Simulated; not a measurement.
Method: DFT PBE, scalar-relativistic, plane waves, PAW. The final run on the 8-atom cell used 420 eV, a Γ-centred 8×8×8 mesh, 0.10 eV smearing and no spin polarisation.

The zero of energy is the elements' standard structures at the same level (N₂ as a molecule); no fitted shifts are applied.

Problem. Find a candidate cubic metal with formula Hf₃TiN₄, with a formation energy near −1.65 eV/atom and about 11 Å³ per atom, in a cell of 8 atoms. Its symmetry should be Pm-3m (No. 221).

Solution. Hf₃TiN₄, space group Pm-3m (No. 221). Hf has 6 N at 2.25 Å, 4 Ti at 3.18 Å and 8 Hf at 3.18 Å; around Ti lie 6 N at 2.25 Å and 12 Hf at 3.18 Å; around N on a site of symmetry m-3m lie 6 Hf at 2.25 Å; around N on a site of symmetry 4/mmm lie 2 Ti at 2.25 Å and 4 Hf at 2.25 Å.

```xyz
8
Lattice="4.4905 0.0000 0.0000 0.0000 4.4905 0.0000 0.0000 0.0000 4.4905" Properties=species:S:1:pos:R:3 pbc="T T T"
Hf    2.2452    0.0000    2.2452
Hf    0.0000    2.2452    2.2452
Hf    2.2452    2.2452    0.0000
Ti    0.0000    0.0000    0.0000
N     2.2452    2.2452    2.2452
N     0.0000    2.2452    0.0000
N     2.2452    0.0000    0.0000
N     0.0000    0.0000    2.2452
```

* Volume per atom: 11.32 Å³
* Density: 11.73 g/cm³
* Energy over the elements: −1.65 eV/atom
* Gap on the 8×8×8 mesh of the 8-atom cell: 0 eV (a metal)

It was reached by relaxing an invented guess, and it needn't be the stable form of this composition. Other answers may fit too; this one was computed.

These runs have no spin–orbit coupling, which can matter for Hf. Symmetry constrained the relaxation, so the result can be a saddle point.

Wall-clock times with 8 atoms in the input, where recorded: PBE single point, 50 s; PBE cell relaxation (2 runs), 74 s to 3.6 min each. They ran on one thread of Intel Xeon at 2.5 GHz (Skylake/Cascade Lake). Launch command: `dft run input.yaml --threads 1 --pin off --max-ram 2560MiB --backend cpu --events-out ev --progress --plain --runs-dir out`. The times give a sense of scale, and aren't a controlled comparison. The hosts were shared, so the times are rough. The program was a development build.
